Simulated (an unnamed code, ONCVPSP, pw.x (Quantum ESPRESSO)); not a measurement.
**pw.x on diamond Si: one setting changed**

Potential: optimised norm-conserving Vanderbilt (ONCV), ONCVPSP 4.0.1.1 (patched build), PBE; core [Ne], reference 3s2 3p2; waves: 3s: rc 1.80 bohr, ncon 4, nbas 7, qcut 4.4 1/bohr, 1 projector; 3p: rc 1.85 bohr, ncon 5, nbas 9, qcut 4.4 1/bohr, 2 projectors, debl 1.7 Ha; d scattering state at 0.11 Ha: rc 1.80 bohr, ncon 4, nbas 8, qcut 5 1/bohr, 2 projectors, debl 1.3 Ha; local part: polynomial inside 1.60 bohr (lpopt 5, dvloc0 3 Ha); core correction: Teter function, fcfact 3, rcfact 1.6.

The reference run (k-mesh 8³, cutoffs 50/200 Ry, Fermi–Dirac 0.01 Ry, mixing_beta 0.4, conv_thr 1e-9, no spin) gives -0.33 GPa at 20.463 Å³/atom, where all-electron LAPW gives -0.05 GPa. This run, with its own iteration cap, changes k-mesh points per axis to 1, a wrong or extreme entry chosen on purpose.

```
&control
  calculation='scf', prefix='x', pseudo_dir='./', outdir='./tmp', tstress=.true., disk_io='none'
/
&system
  ibrav=0, nat=2, ntyp=1, ecutwfc=50, ecutrho=200, nbnd=11,
  occupations='smearing', smearing='fd', degauss=0.01
/
&electrons
  conv_thr=1e-09, mixing_beta=0.4, electron_maxstep=70
/
ATOMIC_SPECIES
Si 1.0 Si.UPF
CELL_PARAMETERS angstrom
  0.00000000 2.73520428 2.73520428
  2.73520428 0.00000000 2.73520428
  2.73520428 2.73520428 0.00000000
ATOMIC_POSITIONS crystal
Si 0.0000 0.0000 0.0000
Si 0.2500 0.2500 0.2500
K_POINTS automatic
1 1 1 0 0 0
```

```bash
pw.x < Si.scf.in > Si.scf.out
```

Question: How does the run end?

Answer: It converges in 9 iterations; the free energy moves by +8.43 eV/atom and the pressure by +40.07 GPa. The result is not a property of the crystal.

```
Message from routine setup:
     using ibrav=0 with symmetry is DISCOURAGED, use correct ibrav instead
     lattice parameter (alat)  =       7.3098  a.u.
     unit-cell volume          =     276.1823 (a.u.)^3
     number of electrons       =         8.00
     number of Kohn-Sham states=           11
     kinetic-energy cutoff     =      50.0000  Ry
     charge density cutoff     =     200.0000  Ry
     scf convergence threshold =      1.0E-09
     Exchange-correlation= PBE
     number of k points=     1  Fermi-Dirac smearing, width (Ry)=  0.0100
     iteration #  1     ecut=    50.00 Ry     beta= 0.40
     total energy              =     -16.02298056 Ry
     estimated scf accuracy    <       0.31258323 Ry
     iteration #  2     ecut=    50.00 Ry     beta= 0.40
     total energy              =     -16.00098599 Ry
     estimated scf accuracy    <       0.09321128 Ry
     iteration #  3     ecut=    50.00 Ry     beta= 0.40
     total energy              =     -16.00657218 Ry
     estimated scf accuracy    <       0.00072451 Ry
     iteration #  4     ecut=    50.00 Ry     beta= 0.40
     total energy              =     -16.00679965 Ry
     estimated scf accuracy    <       0.00008841 Ry
     iteration #  5     ecut=    50.00 Ry     beta= 0.40
     total energy              =     -16.00681203 Ry
     estimated scf accuracy    <       0.00000265 Ry
     iteration #  6     ecut=    50.00 Ry     beta= 0.40
     total energy              =     -16.00681367 Ry
     estimated scf accuracy    <       0.00000010 Ry
     iteration #  7     ecut=    50.00 Ry     beta= 0.40
     total energy              =     -16.00681372 Ry
     estimated scf accuracy    <       0.00000001 Ry
     iteration #  8     ecut=    50.00 Ry     beta= 0.40
     total energy              =     -16.00681373 Ry
     estimated scf accuracy    <       0.00000001 Ry
     iteration #  9     ecut=    50.00 Ry     beta= 0.40
     the Fermi energy is     8.1007 ev
!    total energy              =     -16.00681374 Ry
     estimated scf accuracy    <          1.6E-11 Ry
     smearing contrib. (-TS)   =      -0.00030149 Ry
     The total energy is F=E-TS. E is the sum of the following terms:
     one-electron contribution =       5.86907394 Ry
     hartree contribution      =       1.69353044 Ry
     xc contribution           =      -6.89426252 Ry
     ewald contribution        =     -16.67485410 Ry
     convergence has been achieved in   9 iterations
          total   stress  (Ry/bohr**3)                   (kbar)     P=      397.42
     Message from routine punch:
     Nothing written, as per user request (disk_io='none')
```

The run took about 1.3 s on one core of a shared host (Neoverse-N1, 64 threads, 124 GiB, load 61).

Quantum ESPRESSO was version 7.5.
